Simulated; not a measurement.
**GdB2 (AlB2 type): which electronic and magnetic state is lowest**

The task here is to estimate one member of a computed series from the others.

Computed with an electronic-structure code (DFT PBE, scalar-relativistic, plane waves, PAW, unless a step's input says otherwise).

4 further runs of the same task are left out: 3 that didn't finish, 1 set aside as unsound or not needed.

### Starting point

Symmetry: P6/mmm, No. 191, hexagonal system. The conventional cell has a = 3.295 Å, b = 3.295 Å, c = 3.951 Å, α = 90.00°, β = 90.00°, γ = 120.00°. Gd (site symmetry 6/mmm) has 12 B at 2.74 Å as nearest neighbours. Around B (site symmetry -6m2) lie 3 B at 1.90 Å and 6 Gd at 2.74 Å.

Structure file:

```xyz
3
Lattice="3.2945 0.0000 0.0000 -1.6473 2.8531 0.0000 0.0000 0.0000 3.9509" Properties=species:S:1:pos:R:3 pbc="T T T"
Gd    0.0000    0.0000    0.0000
B     0.0000    1.9021    1.9754
B     1.6473    0.9510    1.9754
```

This cell comes from an earlier session at PBE: 12.379 Å³/atom at 0.00 GPa, on a 12×12×10 mesh, a metal on this mesh, moments in the atoms' spheres Gd 6.98 μB.

The first run:

Input file input.yaml:

```yaml
crystal:
  lattice:
    - [3.2945160551, 0.0, 0.0]
    - [-1.6472580276, 2.8531345969, 0.0]
    - [0.0, 0.0, 3.9508826185]
  atoms:
    - { symbol: Gd, position: [0.0, 0.0, 0.0] }
    - { symbol: B, position: [0.3333333333, 0.6666666667, 0.5] }
    - { symbol: B, position: [0.6666666667, 0.3333333333, 0.5] }
basis:
  ecutwfc: 420
  ecutrho_ratio: 4
kpoints:
  mp_grid: { grid: [12, 12, 10] }
hamiltonian:
  xc: pbe
scf:
  occupations: { method: gaussian, width: 0.05 }
output:
  forces: true
  stress: true
  eigenvalues: true
```

The run is started by

```console
$ dft run input.yaml --threads 2 --pin off --max-ram 3072MiB --backend cpu --events-out ev --progress --plain --runs-dir out
```

Steps of the session up to this table: No spin polarisation; Antiferromagnetic, doubled cell, propagation vector (0, 0, 1/2); Antiferromagnetic, doubled cell, propagation vector (0, 1/2, 0); Ferromagnetic, doubled cell; Antiferromagnetic, doubled cell, propagation vector (0, 1/2, 1/2); Small parallel starting moments.

One table of the session follows, with a row left open; its other results are not shown here.

It belongs to the step «The magnetic starts side by side». 

| start | from the base state (meV/atom) | pressure (GPa) |
| --- | --- | --- |
| ferromagnetic | 0.0 | 0.00 |
| no spin polarisation | 2452.2 | -8.92 |
| antiferromagnetic, doubled cell, propagation vector (0, 0, 1/2) | 3.6 | 0.37 |
| antiferromagnetic, doubled cell, propagation vector (0, 1/2, 0) | 0.6 | 0.00 |
| antiferromagnetic, doubled cell, propagation vector (0, 1/2, 1/2) | ? | ? |
| small parallel starting moments | 0.0 | 0.00 |

**Question.** Estimate the row for antiferromagnetic, doubled cell, propagation vector (0, 1/2, 1/2).

The run gave: from the base state (meV/atom): 2.4; pressure (GPa): 0.06. In the column «from the base state (meV/atom)» it lies between antiferromagnetic, doubled cell, propagation vector (0, 1/2, 0) (0.6) and antiferromagnetic, doubled cell, propagation vector (0, 0, 1/2) (3.6).

Propagation vectors are in units of the typed cell's reciprocal vectors.

Limits of these values: Only a few orders and starts were tried, so a lower state isn't excluded. Warnings in the runs' records: given moment on shells.

Wall times, where recorded: PBE single point (6 runs, 3 to 6 atoms), 3.7 to 67 s each; PBE cell relaxation (3 atoms), 55 s. They ran on 2 threads of Intel Xeon Platinum 8259CL (Skylake/Cascade Lake). Each time covers all that its run computed. The hosts were shared with other jobs. The program was a development build.
